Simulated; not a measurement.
Level of theory: DFT PBE, scalar-relativistic, plane waves, PAW. All cells share a 420 eV cutoff and Γ-centred k meshes spaced about 0.3 Å⁻¹ or finer (0.25 for metals, 2π included). No spin polarisation.

These are static total energies at zero pressure.

Two forms of Ge3P5 were relaxed alike.

A.

Space group Pm-3m (No. 221). a = 5.122 Å, b = 5.122 Å, c = 5.122 Å, α = 90.00°, β = 90.00°, γ = 90.00°
| atom | site | symmetry | x | y | z |
| --- | --- | --- | --- | --- | --- |
| Ge | 3c | 4/mm.m | 0.0000 | 0.5000 | 0.5000 |
| P | 1b | m-3m | 0.5000 | 0.5000 | 0.5000 |
| P | 3d | 4/mm.m | 0.5000 | 0.0000 | 0.0000 |
| P | 1a | m-3m | 0.0000 | 0.0000 | 0.0000 |

B.

Space group R3m:H (No. 160). a = 7.215 Å, b = 7.215 Å, c = 9.493 Å, α = 90.00°, β = 90.00°, γ = 120.00°
| atom | site | symmetry | x | y | z |
| --- | --- | --- | --- | --- | --- |
| Ge | 9b | .m | 0.6728 | 0.8364 | 0.0987 |
| P | 9b | .m | 0.5099 | 0.0198 | 0.2291 |
| P | 3a | 3m | 0.3333 | 0.6667 | 0.9038 |
| P | 3a | 3m | 0.3333 | 0.6667 | 0.4462 |

Problem. Which is lower in energy, and by how much?

Solution. B is lower, by 54 meV/atom. The two are nearly one structure: a small distortion parts them. A has space group Pm-3m (No. 221), 16.8 Å³/atom and no gap on its mesh; B has space group R3m (No. 160), 17.8 Å³/atom and no gap. Counting P atoms around Ge (those within 1.25 times the shortest such distance or 1.15 times the sum of covalent radii, 1.27 where that leaves under three; a plus sign parts nearer from farther groups), A has Ge 6 and B has Ge 3+3. B holds P–P units of three or more atoms (shortest 2.25 Å); in A the shortest P–P distance is 2.56 Å, near bonding range too. The lower one is the more open, so pressure narrows the difference. Even the lower one lies +0.05 eV/atom against the reference forms of the elements (uncorrected), so neither is stable at this level. Both come from trial cells of a structure search.

In Pm-3m, R3m an odd number of electrons in the primitive cell allows no gap without spin; a larger cell or a magnetic state could open one. With atoms moved at random, A (by 54 meV/atom) fell into a lower structure and B came back.

Wall-clock times, where recorded: PBE cell relaxation (2 runs, 8 atoms), 25 to 95 s each on one thread; PBE phonon run, 3.5 min on 3 threads. They ran on Intel Xeon Platinum 8488C (Sapphire Rapids). Launch command of the longest: `dft run input.yaml --threads 3 --pin off --max-ram 7680MiB --backend cpu --events-out ev --progress --plain --runs-dir out`. Each time covers all that its run computed. The hosts were shared, so the times are rough. The program was a development build.
